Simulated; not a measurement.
Start of a relaxation of ZrTi2B3:

Space group Cmcm (No. 63). a = 3.300 Å, b = 8.600 Å, c = 9.220 Å, α = 90.00°, β = 90.00°, γ = 90.00°
| atom | site | symmetry | x | y | z |
| --- | --- | --- | --- | --- | --- |
| Zr | 4c | m2m | 0.0000 | 0.1460 | 0.7500 |
| Ti | 8f | m.. | 0.5000 | 0.3540 | 0.5833 |
| B | 8f | m.. | 0.0000 | 0.4400 | 0.4167 |
| B | 4c | m2m | 0.0000 | 0.4400 | 0.7500 |

These are results of DFT PBE, scalar-relativistic, plane waves, PAW, not measurements. Cutoff 420 eV, Gaussian smearing, Γ-centred meshes. Cell and atoms relax first on a coarse mesh, the cell is then made exact in the group found at 0.06 to 0.08 Å, and last on a converged mesh; the steps can't lower the symmetry of their start. No spin polarisation.

A guess keeps its type if space group and coordination stay and the shape of the cell changes little (axis ratios within about 15 %, angles within 6°); the volume may change.

Question: Does it keep its structure type, or change into something else?

Answer: It keeps its type. The symmetry stays Cmcm (No. 63). The volume per atom grows by 7.1 %, from 10.9 to 11.7 Å³. The shortest distance goes from 1.85 Å (B–B) to 1.79 Å (B–B). Counting neighbours within 15 % of an atom's shortest distance, the start has B 2, Ti 7, Zr 7 and the end B 2, Ti 7, Zr 7.

Formation energies are uncorrected and refer to the elements' standard structures at the same level.

Question: At what energy does it end?

Answer: −0.74 eV/atom. A negative formation energy is needed for stability but isn't enough: competing phases decide.

The last run used a 10×10×4 mesh (in the run's order of axes) for its 12-atom cell and Gaussian smearing of 0.10 eV. A structure relaxed within its symmetry needn't be a true minimum.

Wall-clock times with 12 atoms in the input, where recorded: PBE single point, 49 s; PBE cell relaxation (2 runs), 65 s to 3.9 min each. They ran on one thread of AMD EPYC 7R43 (Zen 3). Launch command: `dft run input.yaml --threads 1 --pin off --max-ram 2560MiB --backend cpu --events-out ev --progress --plain --runs-dir out`. Each time covers all that its run computed. The hosts were shared, so the times are rough. The program was a development build.
